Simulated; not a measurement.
**K2SeCl6: settings compared**

Input:

```yaml
crystal:
  lattice:
    - [0.0, 5.011988, 5.011988]
    - [5.011988, 0.0, 5.011988]
    - [5.011988, 5.011988, 0.0]
  atoms:
    - { symbol: K, position: [0.25, 0.25, 0.25] }
    - { symbol: K, position: [0.75, 0.75, 0.75] }
    - { symbol: Se, position: [0.0, 0.0, 0.0] }
    - { symbol: Cl, position: [0.755, 0.245, 0.245] }
    - { symbol: Cl, position: [0.245, 0.755, 0.245] }
    - { symbol: Cl, position: [0.245, 0.755, 0.755] }
    - { symbol: Cl, position: [0.755, 0.245, 0.755] }
    - { symbol: Cl, position: [0.245, 0.245, 0.755] }
    - { symbol: Cl, position: [0.755, 0.755, 0.245] }
  symmetry: { tolerance: 0.0003 }
kpoints:
  mp_grid: { grid: [3, 3, 3], shift: [0, 0, 0] }
magnetization:
  spin_polarized: false
scf:
  occupations: { method: cold, width: 0.0253 }
hamiltonian:
  pseudopotentials: { kind: paw }
  xc: pbe
basis:
  ecutwfc: 420
output:
  forces: true
  stress: true
  eigenvalues: true
```

Launch command:

```bash
dft run input.yaml --threads 1 --pin off --max-ram 2560MiB --backend cpu --events-out ev --progress --plain --runs-dir out
```

Origin of the cell: a known structure type with other elements, at an estimated volume, so it need not be a known compound.

Output of this run (shortened):

```
Pseudopotentials: kind: paw
Pseudopotential: K, paw, valence charge 9, recommended cutoff 420 eV (normal), K.paw
Pseudopotential: Se, paw, valence charge 16, recommended cutoff 420 eV (normal), Se.paw
Pseudopotential: Cl, paw, valence charge 7, recommended cutoff 420 eV (normal), Cl.paw
Functional definition: PBE
  exchange = pbe_x(kappa = kappa, mu = beta*pi^2/3)
  correlation = pbe_c(beta = beta)
Crystal: 9 atoms, lattice volume = 251.803 Å³
Basis set: ecut = 420 eV, 4957 PW (Γ), exchange–correlation on 96×96×96 points (8 copies of the dense FFT grid, shifted against one another)
Bands: 47, of which v1, the nominal top of the filled ones, is band 38 counted from 1 (37 counted from 0)
Symmetry: 48 space group operations
Space group: Fm-3m (ITA 225), of the structure as read, at distance tolerance 1.9e-3 Å
[… 7 lines left out …]
Initial density: superposition of atomic densities (neutral atoms: chi_scale 0, normalization atom), corrected by the library's trained network
Functional: x = pbe(κ = 0.804, μ = 0.219515), c = pbe(β = 0.066725)
SCF iter   1: F=—  HF=-15031.609653 eV  Δρ=5.17e-4  dr2=3.31e-4  defer=1
SCF iter   2: F=—  HF=-15031.604470 eV  S|Δr|=    0.00e0  Δρ=2.98e-4  dr2=1.01e-4  defer=10
SCF iter   3: F=—  HF=-15031.604546 eV  S|Δr|=    0.00e0  Δρ=1.04e-4  dr2=1.26e-5  defer=7
SCF iter   4: F=—  HF=-15031.604409 eV  S|Δr|=    0.00e0  Δρ=2.72e-5  dr2=1.81e-6  defer=1
SCF iter   5: F=—  HF=-15031.604411 eV  S|Δr|=    0.00e0  Δρ=9.22e-6  dr2=3.77e-7  defer=1
SCF iter   6: F=—  HF=-15031.604411 eV  S|Δr|=    0.00e0  Δρ=5.84e-6  dr2=1.09e-7
SCF iter   7: F=-15031.604411 eV  HF=-15031.604411 eV  S|Δr|=    0.00e0  Δρ=1.02e-6  dr2=5.45e-9
SCF 1 converged in 7 iterations: F = -15031.604411 eV  dr2 = 5.45e-9
SCF converged after 7 iterations
Stability not checked: this state was not tested for a lower state beside it, because cold or Methfessel-Paxton smearing, or corrected tetrahedra, fill the levels in a way that the test cannot read (fill_not_monotonic; […]
Free energy (F): -15031.604411 eV
Harris-Foulkes:  -15031.604411 eV  (|F-HF|=2.38e-9)
Internal energy: -15031.604411 eV  (E = F + TS)
E sigma→0 (E₀):  -15031.604411 eV
Fermi energy:    3.145809 eV
--- Per-component energies (eV) ---
  E_band       = -840.846328
  E_kinetic    = 1583.479969
  E_local      = -6124.878733  (includes V_loc(G=0)·N_el)
  E_nonlocal   = -393.242911
  E_hartree    = 2537.936488
  E_xc         = -1014.363377
  E_vxc        = -1155.984319  (∫ρ·V_xc dr)
  E_paw        = -7433.274214  (= ΣΔE_a)
  E_vpaw       = 173.909801  (= ΣTr[D̂ρ^β])
  E_aug_tail   = -0.000087  (compensation charges beyond the density's cutoff)
  E_ewald      = -4187.261546
  E_smearing   = -0.000000  (= −TS)
  Σ components = -15031.604411   (vs F -15031.604411, Δ=0.00e0)
--- Forces (eV/Å), atoms counted from 1 ---
  atom   1  K      0.000000    -0.000000     0.000000
  atom   2  K      0.000000    -0.000000     0.000000
[… 2 lines left out …]
  atom   5  Cl     0.000000    -0.313120    -0.000000
  atom   6  Cl     0.313120     0.000000     0.000000
  atom   7  Cl    -0.000000     0.313120     0.000000
  atom   8  Cl     0.000000     0.000000    -0.313120
  atom   9  Cl     0.000000     0.000000     0.313120
  max |Σ_I F_I| component: 6.48e-17 eV/Å
--- Stress (GPa, compression-positive) ---
       -0.351385       0.000000       0.000000
       -0.000000      -0.351385       0.000000
        0.000000      -0.000000      -0.351385
  P = ⅓ Tr σ = -0.3514 GPa (-3.514 kbar)
```

The same input was run again with these changes:

1. `hamiltonian.xc` pbe → pbesol; `basis.ecutwfc` 420 → "22.0 Ry"
2. `crystal.symmetry` { tolerance: 0.0003 } → { detect: false }; `scf.algorithm` default → direct_min
3. `magnetization` { spin_polarized: false } → { spin_polarized: true } (starts: ferro); `kpoints.mp_grid.shift` [0, 0, 0] → [0.5, 0.5, 0.5]; typed moments: K1 1, K2 1, Se3 3, Cl4 2, Cl5 1, Cl6 3, Cl7 1, Cl8 2, Cl9 3
4. `basis.xc_grid` default → 2; `scf.mixing.preconditioner` default → resta; `total_charge` default → 1

```csv
run,end,SCF iterations,P (GPa),max force component (eV/Å),moment (μB),ΔE(σ→0) (meV/atom)
base,converged,7,-0.35,0.313,–,0
1,converged,7,-1.96,0.468,–,–
2,converged,8,-0.35,0.313,–,0.00
3,converged,15,-0.36,0.309,0.00,-0.35
4,converged,9,–,0.617,–,–
```

Energies are compared only where functional, datasets, charge and starting cell are the same.

Not properties of the system: run 1 (too coarse or loose: `basis.ecutwfc` = "22.0 Ry").

Run 1: the cutoff lies below the datasets' advice.
Run 3: a starting moment was lost; the k mesh keeps only part of the crystal's symmetry.
Run 4: charged cell with a uniform background, whose pressure depends on convention; no moments, though an odd count or open d shells may carry them; the k mesh is coarse if the cell is a metal.

Time of the base run: 3.6 s on 1 thread of Arm Neoverse V2, on a shared host, peak memory 0.51 GiB, from the program's own first density.
